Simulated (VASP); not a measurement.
Here is a VASP 6.6.1 calculation.

POSCAR

```
TlCl
1.0
    4.0418995054      0.0000000000      0.0000000000
    0.0000000000      4.0418995054      0.0000000000
    0.0000000000      0.0000000000      3.7113120931
Tl Cl
1 1
Direct
    0.0000000000      0.0000000000      0.0000000000
    0.5000000000      0.5000000000      0.5000000000
```

The input INCAR.step1:

```
PREC     = Accurate       # precision mode
ENCUT    = 520            # plane-wave cutoff, eV
EDIFF    = 1E-5           # SCF threshold, eV
ISMEAR   = 0              # smearing method
SIGMA    = 0.01           # smearing width, eV
LREAL    = False          # projectors in reciprocal space
LASPH    = True           # aspherical terms in the spheres
NELM     = 100            # most SCF steps
ALGO     = Normal         # electronic algorithm
ISIF     = 2              # what is computed and relaxed
LWAVE    = True           # write WAVECAR
LCHARG   = False          # write CHGCAR
NBANDS   = 17             # bands
GGA      = PE             # functional
```

Contents of INCAR.step2:

```
PREC     = Accurate       # precision mode
ENCUT    = 520            # plane-wave cutoff, eV
EDIFF    = 1E-6           # SCF threshold, eV
ISMEAR   = 0              # smearing method
SIGMA    = 0.01           # smearing width, eV
LREAL    = False          # projectors in reciprocal space
LASPH    = True           # aspherical terms in the spheres
NELM     = 100            # most SCF steps
ALGO     = Normal         # electronic algorithm
ISIF     = 2              # what is computed and relaxed
LWAVE    = False          # write WAVECAR
LCHARG   = False          # write CHGCAR
GGA      = PE             # functional
LHFCALC  = True           # exact exchange
HFSCREEN = 0.2079         # screening, 1/A
PRECFOCK = Normal       
NBANDS   = 17             # bands
ISTART   = 1
```

The input KPOINTS:

```
regular mesh
0
Gamma
  4 4 4
```

Potentials or basis: VASP PAW PBE potentials, release 64 (Tl_d, Cl).

The run is started by

```sh
$ cat potpaw_PBE.64/Tl_d/POTCAR potpaw_PBE.64/Cl/POTCAR > POTCAR
$ cp INCAR.step1 INCAR
$ mpirun -np 1 vasp_std > vasp.out
$ cp INCAR.step2 INCAR
$ mpirun -np 1 vasp_std > vasp.out
```

**Question.** Estimate the band gap on the k mesh.

**Answer.** 2.67 eV, indirect (least direct gap 2.78 eV).

**Question.** Predict the pressure.

**Answer.** -0.8 GPa.

Stress tensor (GPa, compression positive):
```
-1.62  0.00  0.00
 0.00 -1.62  0.00
 0.00  0.00  0.90
```

Caveat: the k mesh is coarse (spacing up to 0.42 Å⁻¹), so the values aren't converged, least of all with exact exchange; the PAW data sets were made with another functional, which shifts forces and pressure a little; spin-orbit coupling is left out, which as a rule narrows the gap of such compounds by several tenths of an eV. A k mesh can miss the band edges.

Time and hardware: the HSE06 single point behind this (2 atoms in its input) needed 10 min on one MPI rank of Intel Xeon Platinum 8488C (Sapphire Rapids). The host was shared with other jobs.
